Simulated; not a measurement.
The cell is B4SbAs3 as one 8-atom ordering (P-4m2) on the zincblende lattice; cell and atoms were relaxed with r2SCAN. Space group P-4m2 (No. 115), tetragonal; conventional cell a = 3.465 Å, c = 9.820 Å, 14.74 Å³ an atom. As has 4 B at 2.09–2.10 Å; B has 4 As at 2.10 Å; As has 4 B at 2.10 Å; B has 2 As at 2.09 Å and 2 Sb at 2.22 Å; Sb has 4 B at 2.22 Å.

```
As B Sb
1.0
     3.46548    0.00000    0.00000
     0.00000    3.46548    0.00000
     0.00000    0.00000    9.82006
As B Sb
3 4 1
Direct
  0.00000 0.00000 0.24082
  0.50000 0.50000 0.00000
  0.00000 0.00000 0.75918
  0.00000 0.50000 0.12029
  0.50000 0.00000 0.87971
  0.00000 0.50000 0.64059
  0.50000 0.00000 0.35941
  0.50000 0.50000 0.50000
```

The questions ask for values computed with an electronic-structure code on this geometry. The cell comes from a prototype generator: it can be a known phase or a hypothetical one. No magnetic order is allowed.

Question: Is there a gap with r2SCAN, and of what kind?

Answer: The r2SCAN gap is indirect, 1.03 eV (Γ to Γ–Z (0.89 of the way from Γ)), below the direct gap of 1.12 eV at Γ.

Question: What does PBE+SOC give for the gap (8×8×4 mesh)?

Answer: PBE+SOC gives an indirect gap of 0.78 eV, from Γ to Γ–Z (0.89 of the way from Γ); the least direct gap is 0.90 eV at Γ. Spin-orbit coupling itself accounts for -0.085 eV. The gap differs by -0.25 eV from r2SCAN's.

Question: How does the gap change from r2SCAN to HSE06 (4×4×2)?

Answer: HSE06 gives an indirect gap of 1.51 eV, from Γ to Γ–Z (0.89 of the way from Γ); the least direct gap is 1.61 eV at Γ. The gap differs by +0.48 eV from r2SCAN's.

Only the levels marked +SOC include spin-orbit coupling.

Where an edge lies off the special points, it is a point of the mesh or the k point where a search put PBE's edge or least direct gap, reused for the other functionals, whose own edges may lie a little apart.

The meshes of the hybrids are coarse, so their gaps aren't converged to the digits shown.

Timing: 6 timed runs behind this (inputs of 8 atoms) took 3.9 to 32 s of wall time each (median 11 s), on 4 threads of AMD EPYC 9R45 (Zen 5). Of these: PBE band structure, 3.9 s; r2SCAN single point, 4.8 s; r2SCAN relaxation, 10 s; PBE relaxation, 12 s; HSE06 single point, 32 s. Launch command: `dft run input.yaml --threads 4 --pin off --max-ram 6451MiB --backend cpu --events-out ev --progress --plain --runs-dir out`. Each time covers all that its run computed. The hosts were shared with other jobs. The program was a development build.
